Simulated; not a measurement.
Theory: DFT PBE, scalar-relativistic, plane waves, PAW. Several structures of YbCu₂Te₄ were relaxed, and the powder pattern of one of them was computed from 10° to 70° in 2θ (λ = 1.5406 Å; lines under 1 % are left out).

Cu Kα1 powder pattern (kinematic, no thermal factors).
2θ (°) (relative intensity): 16.70 (2), 21.36 (3), 25.85 (100), 26.48 (41), 29.01 (2), 33.77 (2), 34.87 (45), 36.31 (3), 39.68 (8), 40.73 (7), 42.51 (41), 43.50 (14), 44.14 (2), 46.05 (5), 46.91 (17), 48.95 (1), 49.53 (17), 50.78 (13), 51.30 (17), 51.65 (3), 57.91 (4), 60.13 (4), 61.11 (14), 63.21 (1), 63.64 (6), 63.70 (2), 64.57 (2), 65.89 (8), 67.54 (3), 68.02 (4), 69.05 (5), 69.47 (1), 69.77 (4)

Question: Which structure gives it?
A. Space group I-42m (No. 121), tetragonal, a = 5.879 Å, c = 12.301 Å. Around Yb lie 4 Te at 3.11 Å; Cu has 4 Te at 2.55 Å; Te has 2 Cu at 2.55 Å, 1 Te at 3.10 Å and 1 Yb at 3.11 Å.
B. Space group Amm2 (No. 38), orthorhombic, a = 7.836 Å, b = 6.549 Å, c = 8.768 Å. Yb is surrounded by 1 Cu at 2.97 Å, 8 Te at 3.26–3.40 Å and 2 Cu at 3.57 Å; Cu on its first site has 4 Te at 2.61 Å; Te has 2 Cu at 2.59–2.61 Å, 2 Yb at 3.26–3.40 Å and 2 Te at 3.27–3.28 Å; 1 more site not described.
C. Space group P-3m1 (No. 164), trigonal, a = 5.085 Å, c = 8.966 Å. Yb is surrounded by 6 Te at 3.17 Å and 6 Cu at 3.29 Å; Cu has 2 Te at 2.60–2.69 Å, 3 Te at 2.95 Å and 3 Yb at 3.29 Å; Te on its first site has 1 Cu at 2.69 Å, 3 Cu at 2.95 Å and 3 Yb at 3.17 Å; 1 more site not described.

Answer: A. Its strongest line, at 2θ = 25.85°, has d = λ/(2 sin θ) = 3.444 Å and is the (1 1 2) reflection of the conventional I-42m cell with a = 5.879 Å, c = 12.301 Å. The others have their strongest lines at 35.7° (B); 35.3° (C).

The cells needn't be stable.
